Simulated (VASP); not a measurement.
# AlP (P6_3mc) in VASP: a series of runs

Aim: see how the results for AlP move with the level of theory and the settings. Levels: HSE06, r2SCAN. Tasks: single point.

Everything below comes from runs of VASP 6.6.1. Logs are shortened: lines on timing, memory, paths and dates and some standing lists are left out, and cuts for length are marked.

### Step 1. The structure

It takes space group P6_3mc (No. 186, hexagonal). The conventional cell has a = 3.867 Å, b = 3.867 Å, c = 6.352 Å, α = 90.00°, β = 90.00°, γ = 120.00°. Around Al (site symmetry 3m) lie 4 P at 2.37 to 2.38 Å. Around P (site symmetry 3m) lie 4 Al at 2.37 to 2.38 Å.

The cell was built by a generator and needn't be a form met in nature.

### Step 2. Single point, HSE06

File POSCAR:

```
AlP
1.0
    3.8665674782      0.0000000000      0.0000000000
   -1.9332837391      3.3485456615      0.0000000000
    0.0000000000      0.0000000000      6.3521130705
Al P
2 2
Direct
    0.3333333333      0.6666666667      0.0001639888
    0.6666666667      0.3333333333      0.5001639888
    0.3333333333      0.6666666667      0.3748360112
    0.6666666667      0.3333333333      0.8748360112
```

File INCAR.step1:

```
ALGO = Normal
EDIFF = 1E-5
ENCUT = 520
GGA = PE
ISIF = 2
ISMEAR = 0
LASPH = T
LCHARG = F
LREAL = F
LWAVE = T
NBANDS = 16
NELM = 100
PREC = Accurate
SIGMA = 0.01
```

File INCAR.step2:

```
ALGO = Normal
EDIFF = 1E-6
ENCUT = 520
GGA = PE
HFSCREEN = 0.2079
ISIF = 2
ISMEAR = 0
ISTART = 1
LASPH = T
LCHARG = F
LHFCALC = T
LREAL = F
LWAVE = F
NBANDS = 16
NELM = 100
PREC = Accurate
PRECFOCK = Normal
SIGMA = 0.01
```

File KPOINTS:

```
k-points
0
Gamma
  6 6 2
```

Potentials or basis: VASP PAW PBE potentials, release 64 (Al, P).

Launch:

```sh
$ cat potpaw_PBE.64/Al/POTCAR potpaw_PBE.64/P/POTCAR > POTCAR
$ cp INCAR.step1 INCAR
$ mpirun -np 1 vasp_std > vasp.out
$ cp INCAR.step2 INCAR
$ mpirun -np 1 vasp_std > vasp.out
```

OUTCAR:

```text
EDIFF = 1E-6
   ENCUT = 520
   GGA = PE
   HFSCREEN = 0.2079
   ISIF = 2
   ISMEAR = 0
   ISTART = 1
   LASPH = T
   LHFCALC = T
   LREAL = F
   NELM = 100
   PREC = Accurate
   PRECFOCK = Normal

 ion  position               nearest neighbor table
   1  0.333  0.667  0.000-   4 2.37   4 2.37   4 2.37   3 2.38
   2  0.667  0.333  0.500-   3 2.37   3 2.37   3 2.37   4 2.38
   3  0.333  0.667  0.375-   2 2.37   2 2.37   2 2.37   1 2.38
   4  0.667  0.333  0.875-   1 2.37   1 2.37   1 2.37   2 2.38

  LATTYP: Found a hexagonal cell.
 ALAT       =     3.8665674782
 C/A-ratio  =     1.6428300052

  Lattice vectors:

 A1 = (   3.8665674782,   0.0000000000,   0.0000000000)
 A2 = (  -1.9332837391,   3.3485456615,   0.0000000000)
 A3 = (   0.0000000000,   0.0000000000,   6.3521130705)

Analysis of symmetry for initial positions (statically):
=====================================================================
 Subroutine PRICEL returns:
 Original cell was already a primitive cell.

 Routine SETGRP: Setting up the symmetry group for a
 hexagonal supercell.

 Subroutine GETGRP returns: Found 12 space group operations
 (whereof  6 operations were pure point group operations)
 out of a pool of 24 trial point group operations.

The static configuration has the point symmetry C_3v.
 The point group associated with its full space group is C_6v.

Analysis of symmetry for dynamics (positions and initial velocities):
=====================================================================
 Subroutine PRICEL returns:
 Original cell was already a primitive cell.

 Routine SETGRP: Setting up the symmetry group for a
 hexagonal supercell.

 Subroutine GETGRP returns: Found 12 space group operations
 (whereof  6 operations were pure point group operations)
 out of a pool of 24 trial point group operations.

The dynamic configuration has the point symmetry C_3v.
 The point group associated with its full space group is C_6v.

 Subroutine INISYM returns: Found 12 space group operations
 (whereof  6 operations are pure point group operations),
 and found     1 'primitive' translations

----------------------------------------------------------------------------------------

                                     Primitive cell

  volume of cell :      82.2432

  direct lattice vectors                    reciprocal lattice vectors
     3.866567478  0.000000000  0.000000000     0.258627324  0.149318555  0.000000000
    -1.933283739  3.348545662  0.000000000     0.000000000  0.298637110  0.000000000
     0.000000000  0.000000000  6.352113070     0.000000000  0.000000000  0.157427928

  length of vectors
     3.866567478  3.866567478  6.352113070     0.298637110  0.298637110  0.157427928

  position of ions in fractional coordinates (direct lattice)
     0.333333333  0.666666667  0.000163989
     0.666666667  0.333333333  0.500163989
     0.333333333  0.666666667  0.374836011
     0.666666667  0.333333333  0.874836011

  ion indices of the primitive-cell ions
   primitive index   ion index
                 1           1
                 2           2
                 3           3
                 4           4

----------------------------------------------------------------------------------------

 KPOINTS: k-points

Automatic generation of k-mesh.
 Grid dimensions read from file:
 generate k-points for:    6    6    2

 Generating k-lattice:

  Cartesian coordinates                     Fractional coordinates (reciprocal lattice)
     0.043104554  0.024886426  0.000000000     0.166666667  0.000000000  0.000000000
     0.000000000  0.049772852  0.000000000     0.000000000  0.166666667  0.000000000
     0.000000000  0.000000000  0.078713964     0.000000000  0.000000000  0.500000000

  Length of vectors
     0.049772852  0.049772852  0.078713964

  Shift w.r.t. Gamma in fractional coordinates (k-lattice)
     0.000000000  0.000000000  0.000000000

 Subroutine IBZKPT returns following result:
 ===========================================

 Found     14 irreducible k-points:

 Following reciprocal coordinates:
            Coordinates               Weight
  0.000000  0.000000  0.000000      1.000000
  0.166667  0.000000  0.000000      6.000000
  0.333333  0.000000  0.000000      6.000000
  0.500000  0.000000  0.000000      3.000000
  0.166667  0.166667  0.000000      6.000000
  0.333333  0.166667  0.000000     12.000000
  0.333333  0.333333  0.000000      2.000000
  0.000000  0.000000  0.500000      1.000000
  0.166667  0.000000  0.500000      6.000000
  0.333333  0.000000  0.500000      6.000000
  0.500000  0.000000  0.500000      3.000000
  0.166667  0.166667  0.500000      6.000000
  0.333333  0.166667  0.500000     12.000000
  0.333333  0.333333  0.500000      2.000000
   k-points           NKPTS =     14   k-points in BZ     NKDIM =     72   number of bands    NBANDS=     16
   number of dos      NEDOS =    301   number of ions     NIONS =      4
   total plane-waves  NPLWV =  43200
   dimension x,y,z NGX =    30 NGY =   30 NGZ =   48
   dimension x,y,z NGXF=    60 NGYF=   60 NGZF=   96
   ions per type =               2   2
   NGX,Y,Z   is equivalent  to a cutoff of  12.90, 12.90, 12.56 a.u.
   NGXF,Y,Z  is equivalent  to a cutoff of  25.80, 25.80, 25.12 a.u.
 SYSTEM =  unknown system
   PREC   = accura    normal or accurate (medium, high low for compatibility)
   ISTART =      1    job   : 0-new  1-cont  2-samecut
   ICHARG =      0    charge: 1-file 2-atom 10-const
   ISPIN  =      1    spin polarized calculation?
   LNONCOLLINEAR =      F non collinear calculations
   LSORBIT =      F    spin-orbit coupling
   LASPH  =      T    aspherical Exc in radial PAW
   ENCUT  =  520.0 eV  38.22 Ry    6.18 a.u.   7.19  7.19 11.81*2*pi/ulx,y,z
   NELM   =    100;   NELMIN=  2; NELMDL=  0     # of ELM steps
   EDIFF  = 0.1E-05   stopping-criterion for ELM
   LREAL  =      F    real-space projection
   EDIFFG = 0.1E-04   stopping-criterion for IOM
   NSW    =      0    number of steps for IOM
   IBRION =     -1    ionic relax: 0-MD 1-quasi-New 2-CG
   NFREE  =      0    steps in history (QN), initial steepest desc. (CG)
   ISIF   =      2    stress and relaxation
   ISYM   =      3    0-nonsym 1-usesym 2-fastsym
   POTIM  = 0.5000    time-step for ionic-motion
   TEBEG  =    0.0;   TEEND  =   0.0 temperature during run
   PSTRESS=    0.0 pullay stress
   NELECT =      16.0000    total number of electrons
   NUPDOWN=      -1.0000    fix difference up-down
   EMIN   =  10.00;   EMAX   =-10.00  energy-range for DOS
   EFERMI =   0.00;   METHOD = LEGACY
   ISMEAR =     0;   SIGMA  =   0.01  broadening in eV -4-tet -1-fermi 0-gaus
   EFERMI_NEDOS =   21; number of points for ismear=-14 and -15
   IALGO  =     38    algorithm
   IMIX   =      1    mixing-type and parameters
     AMIX     =   0.40;   BMIX     =  1.00
     AMIX_MAG =   1.60;   BMIX_MAG =  1.00
  volume/ion in A,a.u.               =      20.56       138.75
  Fermi-wavevector in a.u.,A,eV,Ry     =   0.948596  1.792587 12.243001  0.899835
  Thomas-Fermi vector in A             =   2.076800
   LORBIT       =      0    0 simple, 1 ext, 2 COOP (PROOUT), +10 PAW based schemes
   GGA     = PE    functional components
   LHFCALC =     T    Hartree Fock is set to
   PRECFOCK=normal    Normal, Fast or Accurate (Low or Medium for compatibility)
   ENCUT4O =  -1.0   cutoff for four orbital integrals eV
   NKREDX  =     1    reduce k-point grid by
   NKREDY  =     1    reduce k-point grid by
   NKREDZ  =     1    reduce k-point grid by
   AEXX    =    0.2500 exact exchange contribution
   HFSCREEN=    0.2079 screening length (either q_TF or 0.3 A-1)
   HFSCREENC=   0.2079 screening length for correlation (either q_TF or 0.3 A-1)
   ENCUTFOCK=  -1.0 apply spherical cutoff to Coloumb kernel
   IVDW    =     0    specifies the selected vdW correction
   LEPSILON=     F    determine dielectric tensor
   LRPA    =     F    only Hartree local field effects (RPA)
 non-spin polarized calculation
 Gauss-broadening in eV      SIGMA  =   0.01
  energy-cutoff  :      520.00
  volume of cell :       82.24
 maximum number of plane-waves:      2232
 NGX is ok and might be reduce to    30
  NGX = 24; NGY = 24; NGZ = 36

 number of electron      15.9999998 magnetization

 Free energy of the ion-electron system (eV)
  ---------------------------------------------------
  ext. energy  EPLUGINS =         0.00000000
  ---------------------------------------------------
  free energy    TOTEN  =       -23.99470448 eV

  energy without entropy =      -23.99470448  energy(sigma->0) =      -23.99470448

 E-fermi :   4.2137     XC(G=0):  -7.6453

 val. band max:        4.1291968263   @ k =   0.0000   0.0000   0.0000
 cond. band min:       6.7911536482   @ k =   0.5000   0.0000   0.0000
 fundamental gap:      2.6619568220
 Fermi energy:         4.2136572336

 k-point     1 :       0.0000    0.0000    0.0000
  band No.  band energies     occupation
      1      -8.7140      2.00000
      2      -6.8778      2.00000
      3      -2.0634      2.00000
      4       3.0997      2.00000
      5       3.0997      2.00000
      6       3.9924      2.00000
[... 8 lines left out ...]
     15      10.9293      0.00000
     16      12.3493      0.00000

 k-point     2 :       0.1667    0.0000    0.0000
  band No.  band energies     occupation
      1      -8.4179      2.00000
      2      -6.6591      2.00000
      3      -1.8072      2.00000
      4       1.4976      2.00000
      5       2.6049      2.00000
      6       2.6441      2.00000
[... 8 lines left out ...]
     15      11.4449      0.00000
     16      11.8616      0.00000

 k-point     3 :       0.3333    0.0000    0.0000
  band No.  band energies     occupation
      1      -7.6211      2.00000
      2      -6.2159      2.00000
      3      -1.4968      2.00000
      4      -0.1159      2.00000
      5       0.4076      2.00000
      6       1.9871      2.00000
[... 8 lines left out ...]
     15      12.7436      0.00000
     16      13.5667      0.00000
[... 172 lines left out ...]
 k-point    13 :       0.3333    0.1667    0.5000
  band No.  band energies     occupation
      1      -6.5589      2.00000
      2      -6.5589      2.00000
      3      -1.5580      2.00000
      4      -1.5580      2.00000
      5       1.2778      2.00000
      6       1.2778      2.00000
[... 8 lines left out ...]
     15      13.1637      0.00000
     16      13.1637      0.00000

 k-point    14 :       0.3333    0.3333    0.5000
  band No.  band energies     occupation
      1      -6.2908      2.00000
      2      -6.2908      2.00000
      3      -1.6624      2.00000
      4      -1.6624      2.00000
      5       0.3801      2.00000
      6       0.3801      2.00000
[... 8 lines left out ...]
     15      12.6297      0.00000
     16      12.6297      0.00000

------------------------ aborting loop because EDIFF is reached ----------------------------------------

  FORCE on cell =-STRESS in cart. coord.  units (eV):
  Direction    XX          YY          ZZ          XY          YZ          ZX
  --------------------------------------------------------------------------------------
  -------------------------------------------------------------------------------------
  Total       -0.1952561     -0.1952561     -0.2224316      0.0000000      0.0000000      0.0000000
  in kB       -3.8037783     -3.8037783     -4.3331823      0.0000000      0.0000000      0.0000000
  external PRESSURE =      -3.9802463 kB  Pullay stress =       0.0000000 kB

 VOLUME and BASIS-vectors are now :
 -----------------------------------------------------------------------------
  energy-cutoff  :      520.00
  volume of cell :       82.24
      direct lattice vectors                 reciprocal lattice vectors
     3.866567478  0.000000000  0.000000000     0.258627324  0.149318555  0.000000000
    -1.933283739  3.348545662  0.000000000     0.000000000  0.298637110  0.000000000
     0.000000000  0.000000000  6.352113070     0.000000000  0.000000000  0.157427928

 POSITION                                       TOTAL-FORCE (eV/Angst)
 -----------------------------------------------------------------------------------
     -0.00000      2.23236      0.00104        -0.000000      0.000000     -0.016247
      1.93328      1.11618      3.17710        -0.000000      0.000000     -0.016247
     -0.00000      2.23236      2.38100         0.000000     -0.000000      0.016247
      1.93328      1.11618      5.55706         0.000000      0.000000      0.016247
 -----------------------------------------------------------------------------------
    total drift:                                0.000000     -0.000000      0.000083

  FREE ENERGIE OF THE ION-ELECTRON SYSTEM (eV)
  ---------------------------------------------------
  free  energy   TOTEN  =       -23.9947044750 eV

  energy  without entropy=      -23.9947044750  energy(sigma->0) =      -23.99470448
```

It took 10 min on 1 thread of AMD EPYC 9R45 (Zen 5), shared host; peak memory 0.28 GiB.

What came out:

```
Free energy            : -23.9947 eV
Pressure               : -0.4 GPa
Largest force          : 0.016 eV/Å
Band gap on the k mesh : 2.66 eV, indirect (least direct gap 3.21 eV)
```

Forces in eV/Å, atoms in the order of the input:
```
Al   0.000  0.000 -0.016
Al   0.000  0.000 -0.016
P    0.000  0.000  0.016
P    0.000  0.000  0.016
```

Levels at points of the mesh, in eV from the valence-band top:
```csv
k point,band 4,band 5,band 6,band 7,band 8,band 9,band 10,band 11,band 12,band 13
"(0.00, 0.00, 0.00)",-1.03,-1.03,-0.14,0.00,0.00,3.21,4.14,5.13,5.13,5.65
"(0.50, 0.00, 0.00)",-4.95,-3.85,-2.40,-2.18,-0.95,2.66,4.17,4.84,5.64,7.36
"(0.00, 0.00, 0.50)",-3.58,-0.57,-0.57,-0.57,-0.57,4.08,4.08,5.68,5.68,5.68
"(0.50, 0.00, 0.50)",-6.03,-1.81,-1.81,-1.79,-1.79,3.05,3.05,4.09,4.09,8.07
```

Caveat: the k mesh is coarse (spacing up to 0.49 Å⁻¹), so the values aren't converged, least of all with exact exchange; the PAW data sets were made with another functional, which shifts forces and pressure a little.

### Step 3. Single point, r2SCAN

POSCAR is that of step 2.

File INCAR.step1:

```
SYSTEM = AlP
  PREC = Accurate
  ENCUT = 520
  ISMEAR = 0
  SIGMA = 0.01
  LREAL = .False.
  LASPH = .True.
  NELM = 100
  NBANDS = 16
  GGA = PE
  ALGO = Normal
  EDIFF = 1E-4
  LWAVE = .True.
  LCHARG = .False.
```

File INCAR.step2:

```
SYSTEM = AlP
  PREC = Accurate
  ENCUT = 520
  EDIFF = 1E-6
  ISMEAR = 0
  SIGMA = 0.01
  LREAL = .False.
  LASPH = .True.
  NELM = 100
  ALGO = Normal
  ISIF = 2
  LWAVE = .False.
  LCHARG = .False.
  METAGGA = R2SCAN
  LMIXTAU = .True.
  NBANDS = 16
  ISTART = 1
```

File KPOINTS:

```
regular mesh
0
Gamma
  6 6 4
  0 0 0
```

Potentials or basis: VASP PAW PBE potentials, release 64 (Al, P).

Launch:

```sh
$ cat potpaw_PBE.64/Al/POTCAR potpaw_PBE.64/P/POTCAR > POTCAR
$ cp INCAR.step1 INCAR
$ mpirun -np 1 vasp_std > vasp.out
$ cp INCAR.step2 INCAR
$ mpirun -np 1 vasp_std > vasp.out
```

Run time: 62 s. Hardware: 1 thread of AMD EPYC 9R45 (Zen 5), shared host; peak memory 0.18 GiB.

Results (log left out):

* Free energy: -34.3921 eV
* Pressure: -0.3 GPa
* Largest force: 0.003 eV/Å
* Band gap on the k mesh: 2.30 eV, indirect (least direct gap 2.92 eV)

Forces in eV/Å, atoms in the order of the input:
```
Al   0.000  0.000 -0.003
Al   0.000  0.000 -0.003
P    0.000  0.000  0.003
P    0.000  0.000  0.003
```

Levels at points of the mesh, in eV from the valence-band top:
```tsv
k point	band 5	band 6	band 7	band 8	band 9	band 10	band 11	band 12
(0.00, 0.00, 0.00)	-0.96	-0.13	0.00	0.00	2.92	3.91	4.64	4.64
(0.50, 0.00, 0.00)	-3.60	-2.26	-2.07	-0.88	2.30	3.76	4.43	5.12
(0.00, 0.00, 0.50)	-0.53	-0.53	-0.53	-0.53	3.75	3.75	5.16	5.16
(0.50, 0.00, 0.50)	-1.70	-1.70	-1.68	-1.68	2.70	2.70	3.68	3.68
```

Caveat: the PAW data sets were made with another functional, which shifts forces and pressure a little. A k mesh can miss the band edges.

[end of part 1 of 2]
